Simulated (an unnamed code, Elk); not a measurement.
Core-level binding energy of Pd in elemental Pd

```xyz
4
Lattice="3.9470 0.0000 0.0000 0.0000 3.9470 0.0000 0.0000 0.0000 3.9470" Properties=species:S:1:pos:R:3 pbc="T T T"
Pd    0.0000    0.0000    0.0000
Pd    1.9735    1.9735    0.0000
Pd    1.9735    0.0000    1.9735
Pd    0.0000    1.9735    1.9735
```

The cell is held at a set volume and isn't relaxed, so it needn't be at zero pressure.

Level of theory: DFT with PBE, scalar-relativistic, in Elk 11.2.3 (with local patches); a Γ-centred 7×7×7 k mesh, Fermi–Dirac smearing of 0.082 eV, R·Kmax = 7, lmax = 8, sphere radii Pd 2.50 bohr, no spin polarisation. all-electron APW+lo with Dirac cores.

Elk's basis wasn't converged run by run.

Part or all of an electron is taken from a core state of atom 1 (Pd) and put into the lowest empty bands, so the cell stays neutral. The hole repeats at 3.9 Å and is shared by both spins, which makes its energy higher than that of a spin-polarised hole, most of all for deep s shells.

```json
{"hole": "0.50 in 3p3/2", "ground-state level below the Fermi level (eV)": "506.06", "ΔE per electron (eV)": "510.70", "level below the new Fermi level (eV)": "515.68", "valence charge drawn into the sphere (e)": "?"}
{"hole": "1.00 in 3p3/2", "ground-state level below the Fermi level (eV)": "506.06", "ΔE per electron (eV)": "515.69", "level below the new Fermi level (eV)": "?", "valence charge drawn into the sphere (e)": "1.002"}
{"hole": "1.00 in 3p1/2", "ground-state level below the Fermi level (eV)": "533.85", "ΔE per electron (eV)": "543.98", "level below the new Fermi level (eV)": "555.05", "valence charge drawn into the sphere (e)": "1.003"}
```

**Question.** Fill in "level below the new Fermi level (eV)" for the row "1.00 in 3p3/2".

**Answer.** 526.24.

**Question.** Give the missing entry: row "0.50 in 3p3/2", column "valence charge drawn into the sphere (e)".

**Answer.** 0.543.

**Question.** Which two entries should agree by Slater's transition-state argument, and do they?

**Answer.** The level at half a hole and the energy of the whole hole: 515.68 against 515.69 eV, a difference of -0.01 eV. The whole hole costs 9.6 eV more than the depth of the ground-state level.

**Question.** What spin–orbit splitting do the two whole holes give?

**Answer.** 28.29 eV, against 27.79 eV between the ground-state levels.

**Question.** What does the unnamed code give on PAW files with a hole dataset, in the same cell and mesh (cutoff 420 eV, files made under PBE, valence without spin)?

**Answer.** 3p 524.42 eV. For p, d and f shells these are weighted means of the spin–orbit lines, which lie above the line of higher j. The two programs treat the hole's spin and the core's relativity in different ways, so their absolute values needn't agree.

**Question.** Replace the atom by Ag (the equivalent core). How alike is the screening?

**Answer.** The sphere gains 1.022 e over the ground state, against 1.002 e of valence charge with the whole hole.

Wall time of the runs with 4 atoms in the input: unnamed code, 6.7 s, on one thread of Intel Xeon Platinum 8488C (Sapphire Rapids). The hosts were shared, and the unnamed code was a development build.
